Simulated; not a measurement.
An input:

```yaml
crystal:
  lattice:
    - [0.0, 1.9576958143, 1.9576958143]
    - [1.9576958143, 0.0, 1.9576958143]
    - [1.9576958143, 1.9576958143, 0.0]
  atoms:
    - { symbol: Re, position: [0.0, 0.0, 0.0] }
hamiltonian:
  xc: pbe
  pseudopotentials:
    kind: paw_fr
    paw:
      Re: "pseudopotentials/Re.paw"
basis:
  ecutwfc: 420
  fft_grid_basis: typed
kpoints:
  mp_grid: { grid: [14, 14, 14], shift: [0, 0, 0] }
magnetization:
  noncollinear: true
  spin_orbit: true
scf:
  occupations: { method: fermi_dirac, width: 0.1 }
```

Output

```
Engine: dft, x86_64-unknown-linux-gnu
Pseudopotentials: kind: paw_fr
Pseudopotential: Re, paw_fr, valence charge 15, recommended cutoff 420 eV (normal) 
Functional definition: PBE
  parameter kappa = 0.804
  parameter beta = 0.06672455060314922
  exchange = pbe_x(kappa = kappa, mu = beta*pi^2/3)
  correlation = pbe_c(beta = beta)
non-collinear run that drives no moment, with spin-orbit: no starting moment large enough to seed its density (crystal.atoms[].spin), no starting occupations that ask for one, no magnetisation constraint and no magnetic field, so the semilocal B_xc is pinned to zero
Crystal: 1 atoms, lattice volume = 15.006 Å³
Basis set: ecut = 420 eV, 283 PW (Γ)
Bands: 24, of which v1, the nominal top of the filled ones, is band 15 counted from 1 (14 counted from 0)
Symmetry: 48 space group operations + 48 with time reversal
Magnetic group: BNS 225.117 (UNI 1619), of the structure as read, at distance tolerance 2.5e-5 Å
k-points: 104 of 2744
Projection manifold: j_resolved (fully-relativistic pseudo-atomic orbitals)
Non-local potential: Re, projectors of the file, l = 0: 3, l = 1: 4, l = 2: 4, l = 3: 2
PAW form: soft (Blöchl's): semilocal exchange-correlation on the pseudo side does not see the compensation charge
PAW one-centre angular grid: Re, 590 points (default); XC on 64 Gauss nodes
Initial density: superposition of atomic densities (chi_scale 0.1, normalization cell)
Initial wavefunctions: pseudopotential atomic-orbital guess
Functional: x = pbe(κ = 0.804, μ = 0.2195149727645171), c = pbe(β = 0.06672455060314922)
SCF iter   1: F=—  HF=-10895.124092 eV  |F-HF|=—  |Δ(HF+E_count)|=         —  Δρ=6.18e-2  dr2=5.22e-1  dr2_m=0.00e0 (ungated)  ethr=3.10e-3  |M|=0.00e0 ∫|m|=0.00e0 μB  |m|>n=0.0e0 m-floor=0.0e0 τ_xc=0.0e0  β_m=0.30  ⟨swp⟩=5.7  Hψ=6020  notcnv=0  defer=12
SCF iter   2: F=—  HF=-10894.973362 eV  |F-HF|=—  |Δ(HF+E_count)|=   1.51e-1  Δρ=3.40e-2  dr2=1.31e-1  dr2_m=0.00e0 (ungated)  ethr=3.10e-3  |M|=0.00e0 ∫|m|=0.00e0 μB  |m|>n=0.0e0 m-floor=0.0e0 τ_xc=0.0e0  β_m=0.45  ⟨swp⟩=2.2  Hψ=2033  notcnv=0  defer=218
SCF iter   3: F=—  HF=-10894.930563 eV  |F-HF|=—  |Δ(HF+E_count)|=   4.28e-2  Δρ=8.37e-3  dr2=3.20e-3  dr2_m=0.00e0 (ungated)  ethr=8.76e-4  |M|=0.00e0 ∫|m|=0.00e0 μB  |m|>n=0.0e0 m-floor=0.0e0 τ_xc=0.0e0  β_m=0.65  ⟨swp⟩=2.5  Hψ=2001  notcnv=0  defer=222
SCF iter   4: F=—  HF=-10894.929808 eV  |F-HF|=—  |Δ(HF+E_count)|=   7.54e-4  Δρ=7.33e-4  dr2=6.41e-5  dr2_m=0.00e0 (ungated)  ethr=2.13e-5  |M|=0.00e0 ∫|m|=0.00e0 μB  |m|>n=0.0e0 m-floor=0.0e0 τ_xc=0.0e0  β_m=0.69  ⟨swp⟩=2.0  Hψ=1957  notcnv=0  defer=222
SCF iter   5: F=—  HF=-10894.929788 eV  |F-HF|=—  |Δ(HF+E_count)|=   2.04e-5  Δρ=8.65e-5  dr2=2.22e-7  dr2_m=0.00e0 (ungated)  ethr=4.27e-7  |M|=0.00e0 ∫|m|=0.00e0 μB  |m|>n=0.0e0 m-floor=0.0e0 τ_xc=0.0e0  β_m=0.84  ⟨swp⟩=2.7  Hψ=1849  notcnv=0  defer=222
SCF iter   6: F=-10894.929788 eV  HF=-10894.929788 eV  |F-HF|=1.62e-9  |Δ(HF+E_count)|=   6.14e-8  Δρ=5.23e-6  dr2=2.55e-9  dr2_m=0.00e0 (ungated)  ethr=6.67e-10  |M|=0.00e0 ∫|m|=0.00e0 μB  |m|>n=0.0e0 m-floor=0.0e0 τ_xc=0.0e0  ⟨swp⟩=2.0  Hψ=2453  notcnv=0
SCF 1 converged in 6 iterations: F = -10894.929788 eV  dr2 = 2.55e-9
SCF converged after 6 iterations
Magnetization: |M| = 0.0000 μB,  M = (+0.0000, +0.0000, +0.0000) μB
Absolute magnetization: 0.0000 μB (∫|m|)
  site 0: m = (+0.0000, +0.0000, +0.0000) μB, |m| = 0.0000 μB  (R = 1.14 Å)
Free energy (F): -10894.929788 eV
Harris-Foulkes:  -10894.929788 eV  (|F-HF|=1.62e-9)
Internal energy: -10894.899037 eV  (E = F + TS)
E sigma→0 (E₀):  -10894.914412 eV
Entropy (-TS):   -0.030751 eV (-30.751 meV/atom)
Fermi energy:    23.758470 eV
--- Per-component energies (eV) ---
  E_band       = -82.404462
  E_kinetic    = 540.106467
  E_local      = -772.088745  (includes V_loc(G=0)·N_el)
  E_nonlocal   = 42.420577
  E_hartree    = 276.153617
  E_xc         = -402.815161
  E_vxc        = -303.546696  (∫ρ·V_xc dr)
  E_paw        = -8681.727884  (= ΣΔE_a)
  E_vpaw       = -141.604552  (= ΣTr[D̂ρ^β])
  E_aug_tail   = -0.000066  (compensation charges beyond the density's cutoff)
  E_ewald      = -1896.947842
  E_smearing   = -0.030751  (= −TS)
  E_closure    = -0.000000  (closes the sum)
  Σ components = -10894.929788   (vs F -10894.929788, Δ=0.00e0)
```

Timing: the run behind this took 6 s of wall time on one thread (processor not recorded). The program was a development build.
